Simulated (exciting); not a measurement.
Wanted: the native input for an exciting sodium run.

| Item | Value |
| --- | --- |
| Task | density of states |
| Functional | LDA-GL |
| Potentials or basis | all-electron LAPW+lo, shipped species files, valence relativity zora |
| rgkmax | 8 |
| k mesh | 9 × 9 × 6 |
| Occupations | gaussian, width 0.05 eV |
| Spin | spin-orbit coupling, no magnetisation |
| outputlevel | normal |
| DOS window about the Fermi level (Ha) | [-0.6, 0.5] Ha |
| gmaxvr (cutoff of density and potential) | 14 1/bohr |
| lmaxapw (and lmaxmat) | 10 |
| lmaxvr | 8 |
| nempty | 54 |
| Valence relativity | zora |
| epsengy | 1e-05 Ha |
| epspot | 1e-05 Ha |
| maxscl | 60 |
| Muffin-tin radii | Nb 2.3, W 2.3 bohr |

NbW:

```xyz
2
Lattice="2.8007 0.0000 0.0000 -1.4003 2.4254 0.0000 0.0000 0.0000 3.9933" Properties=species:S:1:pos:R:3 pbc="T T T"
Nb    0.0000    1.6170    0.0000
W     1.4003    0.8085    1.9966
```

The cell was built by a generator and needn't be a form met in nature.

These files were run (other wordings do the same):

input.xml

```xml
<input>
  <title>NbW</title>
  <structure speciespath="./" tshift="false">
    <crystal scale="5.2924620567">
      <basevect>1.000000000009 0.000000000000 0.000000000000</basevect>
      <basevect>-0.499999998219 0.866025401801 0.000000000000</basevect>
      <basevect>0.000000000000 0.000000000000 1.425840557737</basevect>
    </crystal>
    <species speciesfile="Nb.xml" rmt="2.3">
      <atom coord="0.333333330000 0.666666670000 0.000000000000"/>
    </species>
    <species speciesfile="W.xml" rmt="2.3">
      <atom coord="0.666666670000 0.333333330000 0.500000000000"/>
    </species>
  </structure>
  <groundstate do="fromscratch" ngridk="9 9 6" rgkmax="8" gmaxvr="14" lmaxapw="10" lmaxmat="10" lmaxvr="8" stype="Gaussian" swidth="0.00183747" nempty="54" ValenceRelativity="zora" epsengy="1e-05" epspot="1e-05" maxscl="60" outputlevel="normal" fracinr="0.01">
    <libxc exchange="XC_LDA_X" correlation="XC_LDA_C_GL"/>
    <spin spinorb="true"/>
  </groundstate>
  <properties>
    <dos nwdos="300" winddos="-0.6 0.5" inttype="tetra" ngrdos="100" nsmdos="1" lmirep="true"/>
    <chargedensityplot>
      <plot3d>
        <box grid="15 15 20">
          <origin coord="0 0 0"/>
          <point coord="1 0 0"/>
          <point coord="0 1 0"/>
          <point coord="0 0 1"/>
        </box>
      </plot3d>
    </chargedensityplot>
    <elfplot>
      <plot3d>
        <box grid="15 15 20">
          <origin coord="0 0 0"/>
          <point coord="1 0 0"/>
          <point coord="0 1 0"/>
          <point coord="0 0 1"/>
        </box>
      </plot3d>
    </elfplot>
    <exccplot>
      <plot3d>
        <box grid="15 15 20">
          <origin coord="0 0 0"/>
          <point coord="1 0 0"/>
          <point coord="0 1 0"/>
          <point coord="0 0 1"/>
        </box>
      </plot3d>
    </exccplot>
  </properties>
</input>
```

Potentials or basis: all-electron LAPW+lo, shipped species files, valence relativity zora.

The run is started by

```bash
$ OMP_NUM_THREADS=1 exciting_smp
```

It gave:

```yaml
Band_gap_on_the_k_mesh: none (metal or under the smearing width)
All_electrons_inside_the_program's_atomic_spheres: Nb 38.95; W 71.76 (radii Nb 2.3, W 2.3 bohr)
```

Caveat: total energies with spin-orbit coupling aren't reliable in this program, so none is listed and the log's shouldn't be used.

Wall time 12 min on 1 thread of Arm Neoverse V1 (shared host), peak memory 0.15 GiB.
